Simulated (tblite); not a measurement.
Settings test, tblite on SbAs

Simulated with tblite 0.8.0. This is a test of settings. The cell was built from a prototype and was relaxed with r2SCAN in plane waves (unnamed code). It may be hypothetical. It is a single sheet, repeated along a and b, with vacuum along c. All runs are without spin polarisation.

The sheet's in-plane cell has a = 3.838 Å, b = 3.838 Å (γ = 120.0°), and its outermost atoms lie 1.49 Å apart along the normal. Around As lie 3 Sb at 2.67 Å; around Sb lie 3 As at 2.67 Å.

The base run uses GFN2-xTB on a cluster of 18 atoms.

```python
import json
from ase import Atoms
from ase.build import make_supercell
from ase.units import Bohr, GPa, Hartree
from tblite.interface import Calculator

atoms = Atoms(['As', 'Sb'],
              cell=[[3.83843888, 0.0, 0.0], [-1.91921944, 3.32418558, 0.0], [0.0, 0.0, 26.62258738]],
              scaled_positions=[[0.333333333, 0.666666667, 0.317856175], [0.666666667, 0.333333333, 0.373710479]],
              pbc=True)
cluster = make_supercell(atoms, [[3, 0, 0], [0, 3, 0], [0, 0, 1]])
calc = Calculator('GFN2-xTB', cluster.numbers, cluster.positions / Bohr, lattice=cluster.cell[:] / Bohr, periodic=cluster.pbc)
calc.set('temperature', 0.02 / Hartree)
calc.set('max-iter', 150)
res = calc.singlepoint()
levels = res.get('orbital-energies') * Hartree
nv = round(res.get('orbital-occupations').sum() / 2)
cells = len(cluster) // len(atoms)
out = {'energy_per_cell': res.get('energy') * Hartree / cells, 'homo': levels[nv - 1], 'lumo': levels[nv],
       'stress': (-res.get('virial') * Hartree / cluster.get_volume() / GPa).tolist(), 'charges': res.get('charges')[:len(atoms)].tolist(), 'electrons': 2 * nv / cells}
json.dump(out, open('results.json', 'w'))
for key, value in out.items():
    print(key, value)
```

Command: `python run.py`. It took 1.1 s on 1 thread of Arm Neoverse V1, on a shared host, peak memory 0.092 GiB.

It converged with a gap of 1.41 eV. xTB was fitted to molecules, so gaps, charges and pressures of solids can be far off.

Each further run moved one setting: mixer-damping (damping of the charge mixer); temperature (electronic temperature in eV); accuracy (scale of the thresholds); max-iter (limit on cycles); cluster (size of the cluster in conventional cells). Changes are from the base run, which isn't itself converged in every setting; energies of another Hamiltonian, functional, basis or charge aren't compared, and those at a high electronic temperature are mostly its entropy term.

```csv
setting,how it ended,gap change (eV),energy change (meV/atom),pressure change (GPa),time (s)
mixer-damping = 0.7,converged,0.00,0.0,–,1.6
temperature = 0.3,converged,0.00,-17.7,–,1.2
accuracy = 10.0,converged,0.00,0.0,–,1.1
max-iter = 5 (poor on purpose),not converged,–,–,–,1.1
cluster = 1x1x1 (poor on purpose),converged,-0.22,3738.1,–,0.93
cluster = 4x4x1,not converged,–,–,–,4
```

mixer-damping = 0.7 changes nothing that matters here. accuracy = 10.0 changes nothing that matters here. With max-iter = 5 the cycle ended unconverged. With cluster = 4x4x1 the cycle ended unconverged.

The end of the log, shortened, for max-iter = 5:

```
------------------------------------------------------------
  cycle        total energy    energy error   density error
------------------------------------------------------------
      1     -37.16941593669  -3.7194484E+01   7.8171325E-01
      2     -9.889581756698   2.7279834E+01   1.1956658E+00
      3     -41.14079315829  -3.1251211E+01   5.3860844E-01
      4     -41.29996719088  -1.5917403E-01   2.3077277E-01
      5     -41.79285246089  -4.9288527E-01   1.1449523E-01
------------------------------------------------------------
 total:                                   0.244 sec
tblite.exceptions.TBLiteRuntimeError: SCF not converged in 5 cycles
```

Spin-orbit coupling is left out, which matters wherever the heavy atoms make up the band edges.
